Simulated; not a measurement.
An input:

```yaml
crystal:
  lattice:
    - [0.0, 1.7738352546, 1.7738352546]
    - [1.7738352546, 0.0, 1.7738352546]
    - [1.7738352546, 1.7738352546, 0.0]
  atoms:
    - { symbol: Co, position: [0.0, 0.0, 0.0] }
hamiltonian:
  xc: pbe
  pseudopotentials:
    kind: paw
    paw:
      Co: "pseudopotentials/Co.paw"
basis:
  ecutwfc: 420
  fft_grid_basis: typed
kpoints:
  mp_grid: { grid: [18, 18, 18], shift: [0, 0, 0] }
magnetization:
  spin_polarized: false
scf:
  occupations: { method: fermi_dirac, width: 0.1 }
  lower_state_search: "off"
output:
  stress: true
  write_density: true
  write_potential: true
  elf: true
  volumetric_format: npy
```

Output

```
Engine: dft, x86_64-unknown-linux-gnu
Pseudopotentials: kind: paw
Pseudopotential: Co, paw, valence charge 17, recommended cutoff 420 eV (normal) 
Functional definition: PBE
  parameter kappa = 0.804
  parameter beta = 0.06672455060314922
  exchange = pbe_x(kappa = kappa, mu = beta*pi^2/3)
  correlation = pbe_c(beta = beta)
Crystal: 1 atoms, lattice volume = 11.163 Å³
Basis set: ecut = 420 eV, 229 PW (Γ)
Bands: 13, of which v1, the nominal top of the filled ones, is band 9 counted from 1 (8 counted from 0)
Symmetry: 48 space group operations
Space group: Fm-3m (ITA 225), of the structure as read, at distance tolerance 2.2e-5 Å
k-points: 195 of 5832
Non-local potential: Co, projectors of the file, l = 0: 3, l = 1: 2, l = 2: 3, l = 3: 1
PAW form: soft (Blöchl's): semilocal exchange-correlation on the pseudo side does not see the compensation charge
PAW one-centre angular grid: Co, 590 points (default); XC on 64 Gauss nodes
Initial density: superposition of atomic densities (neutral atoms: chi_scale 0, normalization atom), corrected by the library's trained network
Initial wavefunctions: pseudopotential atomic-orbital guess
Functional: x = pbe(κ = 0.804, μ = 0.2195149727645171), c = pbe(β = 0.06672455060314922)
SCF iter   1: F=—  HF=-5125.946993 eV  |F-HF|=—  |Δ(HF+E_count)|=         —  Δρ=1.92e-3  dr2=5.52e-5  ethr=1.77e-3  ⟨swp⟩=5.1  Hψ=12591  notcnv=0
SCF iter   2: F=—  HF=-5125.947248 eV  |F-HF|=—  |Δ(HF+E_count)|=   2.55e-4  Δρ=9.32e-4  dr2=1.24e-5  ethr=3.25e-7  ⟨swp⟩=2.7  Hψ=6129  notcnv=0
SCF iter   3: F=—  HF=-5125.947276 eV  |F-HF|=—  |Δ(HF+E_count)|=   2.75e-5  Δρ=7.43e-5  dr2=2.44e-7  ethr=7.32e-8  ⟨swp⟩=2.0  Hψ=3329  notcnv=0
iter 4 did not close the SCF: its close was put off for the readings that it lacked (scf_convergence_deferred on its scf_iter line)
SCF iter   4: F=-5125.947276 eV  HF=-5125.947276 eV  |F-HF|=1.58e-8  |Δ(HF+E_count)|=   1.43e-7  Δρ=2.37e-5  dr2=1.23e-8  ethr=1.44e-9  ⟨swp⟩=2.2  Hψ=3642  notcnv=0
iter 5 did not close the SCF: its close was put off for the readings that it lacked (scf_convergence_deferred on its scf_iter line)
SCF iter   5: F=-5125.947276 eV  HF=-5125.947276 eV  |F-HF|=1.22e-9  |Δ(HF+E_count)|=   1.77e-8  Δρ=6.34e-6  dr2=1.67e-9  ethr=7.25e-11  ⟨swp⟩=2.4  Hψ=4320  notcnv=0
SCF iter   6: F=-5125.947276 eV  HF=-5125.947276 eV  |F-HF|=6.37e-12  |Δ(HF+E_count)|=  9.00e-11  Δρ=1.03e-6  dr2=2.28e-11  ethr=9.83e-12  ⟨swp⟩=4.2  Hψ=12271  notcnv=0
SCF 1 converged in 6 iterations: F = -5125.947276 eV  dr2 = 2.28e-11
SCF converged after 6 iterations
Free energy (F): -5125.947276 eV
Harris-Foulkes:  -5125.947276 eV  (|F-HF|=6.37e-12)
Internal energy: -5125.863355 eV  (E = F + TS)
E sigma→0 (E₀):  -5125.905316 eV
Entropy (-TS):   -0.083921 eV (-83.921 meV/atom)
Fermi energy:    17.899072 eV
--- Per-component energies (eV) ---
  E_band       = -254.494697
  E_kinetic    = 453.113444
  E_local      = -2871.397917  (includes V_loc(G=0)·N_el)
  E_nonlocal   = 452.952148
  E_hartree    = 1201.331975
  E_xc         = -158.735944
  E_vxc        = -204.822968  (∫ρ·V_xc dr)
  E_paw        = -1514.053793  (= ΣΔE_a)
  E_vpaw       = -487.003576  (= ΣTr[D̂ρ^β])
  E_aug_tail   = 0.000056  (compensation charges beyond the density's cutoff)
  E_ewald      = -2689.073324
  E_smearing   = -0.083921  (= −TS)
  E_closure    = -0.000000  (closes the sum)
  Σ components = -5125.947276   (vs F -5125.947276, Δ=0.00e0)
--- Stress (GPa, compression-positive) ---
      -16.133463      -0.000000       0.000000
       -0.000000     -16.133463       0.000000
       -0.000000      -0.000000     -16.133463
  P = ⅓ Tr σ = -16.1335 GPa (-161.335 kbar)
--- Band table (eV; the first three rows and the last of 195) ---
  k-point 0: bands = ["-77.0749", "-40.1731", "-40.1731", "-40.1731", "9.1929", "16.1810", "16.1810", "16.1810", "17.3957", "17.3957", "40.5409", "44.8409", "44.8409"]
  k-point 1: bands = ["-77.0732", "-40.1823", "-40.1744", "-40.1744", "9.3138", "16.1433", "16.2114", "16.2114", "17.3820", "17.3820", "40.2955", "43.3635", "44.6158"]
  k-point 2: bands = ["-77.0689", "-40.2087", "-40.1781", "-40.1781", "9.6704", "16.0407", "16.2904", "16.2904", "17.3530", "17.3530", "38.9404", "41.9571", "44.1454"]
  k-point 194: bands = ["-77.0089", "-40.3859", "-40.3559", "-40.2867", "14.4647", "15.1309", "15.6833", "17.3336", "18.4236", "25.2310", "26.8647", "28.2216", "29.5932"]
```

Command:

```sh
dft run input.yaml --threads 1 --pin off --max-ram 3584MiB --backend cpu --events-out ev --progress --plain --runs-dir out
```

On 1 thread of Intel(R) Xeon(R) Platinum 8259CL CPU @ 2.50GHz (Skylake/Cascade Lake) (shared host) this took about 3 s of wall time and 3 s of CPU time.
